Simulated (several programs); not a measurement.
**What each method gives for WSe₂ (bilayer, stacking AB')**

A WSe₂ bilayer, stacking AB', relaxed with r2SCAN+rVV10 in the unnamed code, was computed with several methods. The sheet's in-plane cell has a = 3.298 Å, b = 3.298 Å (γ = 120.0°), and its outermost atoms lie 10.50 Å apart along the normal. W has 6 Se at 2.53 Å; Se has 3 W at 2.53 Å. The calculation is spin-unpolarised, and the structure need not be a phase that has been made.

```cif
data_structure
_symmetry_space_group_name_H-M 'P 1'
_symmetry_Int_Tables_number 1
_cell_length_a 3.2981
_cell_length_b 3.2981
_cell_length_c 44.8156
_cell_angle_alpha 90.000
_cell_angle_beta 90.000
_cell_angle_gamma 120.000
_cell_volume 422.18
loop_
_atom_site_label
_atom_site_type_symbol
_atom_site_fract_x
_atom_site_fract_y
_atom_site_fract_z
_atom_site_occupancy
W1 W 0.33333 0.66667 0.23239 1
Se1 Se 0.66667 0.33333 0.26957 1
Se2 Se 0.66667 0.33333 0.19524 1
W2 W 0.00000 0.00000 0.39239 1
Se3 Se 0.66667 0.33333 0.42954 1
Se4 Se 0.66667 0.33333 0.35522 1
```
The sheet repeats along a and b alone.

Gaps and times are for a single point on this cell. Times are rough, from shared hosts (AMD EPYC 7R13 Processor; Arm Neoverse V2; NVIDIA H100 80GB HBM3), and each method has its own mesh and cell size. PM7 (MOPAC), GFN1-xTB (tblite), GFN2-xTB (tblite) treat a cluster of cells at its zone centre, which samples few k points: where these miss a band edge, the gap comes out too large for that reason alone. Gaps from k meshes are read at a limited set of points (mesh, symmetry points, PBE's band edges), so each method's own least gap may be somewhat smaller. xTB and the PM methods were fitted mostly to molecules, and can miss a solid's gap by electronvolts. Times of the plane-wave rungs are withheld (a dash), since they come from other jobs, hosts and meshes; the meshes of hybrids and Hartree-Fock don't converge their gaps to the digits shown. d marks a direct gap, i an indirect one (no mark: not told apart), a dash a value that wasn't computed or didn't pass its checks.

| method | kind | gap (eV) | atoms computed | processor time |
| --- | --- | --- | --- | --- |
| GFN1-xTB (tblite) | tight binding | 2.03 | cluster | – |
| GFN2-xTB (tblite) | tight binding | 1.14 | cluster | – |
| light PBE (260 eV, its own mesh) | light plane-wave | 1.58 i | 6 | 7.8 s |
| PBE+SOC | semilocal | 1.29 i | 6 | – |
| LDA | semilocal | 1.54 i | 6 | – |
| PBE | semilocal | 1.58 i | 6 | – |
| r2SCAN | semilocal | 1.71 d | 6 | – |
| PBE0 | hybrid | 2.71 d | 6 | – |
| LC-ωPBE | hybrid | 5.84 d | 6 | – |
| HSE06 | hybrid | 2.06 d | 6 | – |
| PM7 (MOPAC) | semi-empirical | 5.02 | cluster | – |

Against HSE06 (2.06 eV) the nearest gap at the points sampled is that of GFN1-xTB (tblite) (-0.03 eV) and the farthest that of LC-ωPBE (+3.79 eV). HSE06 is only a yardstick of convenience, and nearness to it can be luck.

Runs without a result: GLLB-SC (GPAW) (single point).

Only the rows marked +SOC include spin-orbit coupling.
